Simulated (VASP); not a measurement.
Here is a VASP 6.6.1 calculation.

Contents of INCAR:

```
SYSTEM = TcS2
PREC = Accurate ; ENCUT = 600
EDIFF = 1E-6 ; ISMEAR = -1
SIGMA = 0.05 ; LREAL = .False.
LASPH = .True. ; NELM = 100
ALGO = Normal ; ISIF = 3
LWAVE = .False. ; LCHARG = .False.
GGA = CA ; IBRION = 2
NSW = 40 ; EDIFFG = -0.02
```

Contents of KPOINTS:

```
Automatic mesh
0
Gamma
  9 9 9
  0 0 0
```

File POSCAR:

```
TcS2
1.0
    1.8329162900      1.0582347200      5.5415962700
   -1.8329162900      1.0582347200      5.5415962700
    0.0000000000     -2.1164694300      5.5415962700
Tc S
1 2
Direct
    0.0000000000      0.0000000000      0.0000000000
    0.2520000000      0.2520000000      0.2520000000
    0.7480000000      0.7480000000      0.7480000000
```

Potentials or basis: VASP PAW LDA potentials, release 64 (Tc_pv, S).

Run with:

```bash
$ cat potpaw_LDA.64/Tc_pv/POTCAR potpaw_LDA.64/S/POTCAR > POTCAR
$ mpirun -np 1 vasp_std > vasp.out
```

Question: Predict the relaxed volume.

Answer: 15.62 Å³/atom.

Question: What does it give for the relaxed cell?

Answer: a = 6.188 Å, b = 6.188 Å, c = 6.188 Å, α = 28.23°, β = 28.23°, γ = 28.23°.

Final structure:
```yaml
crystal:
  lattice:
    - [1.50923, 0.87135, 5.93713]
    - [-1.50923, 0.87135, 5.93713]
    - [0.00000, -1.74270, 5.93713]
  atoms:
    - { symbol: Tc, position: [0.00000, 0.00000, 0.00000] }
    - { symbol: S, position: [0.24255, 0.24255, 0.24255] }
    - { symbol: S, position: [0.75745, 0.75745, 0.75745] }
```

Caveat: the volume moved by over 15 % at a fixed basis, so the end points are rough.

The LDA cell relaxation behind this (3 atoms in its input) needed 35 min of wall time on one MPI rank of Intel Xeon Platinum 8488C (Sapphire Rapids). The host was shared with other jobs.
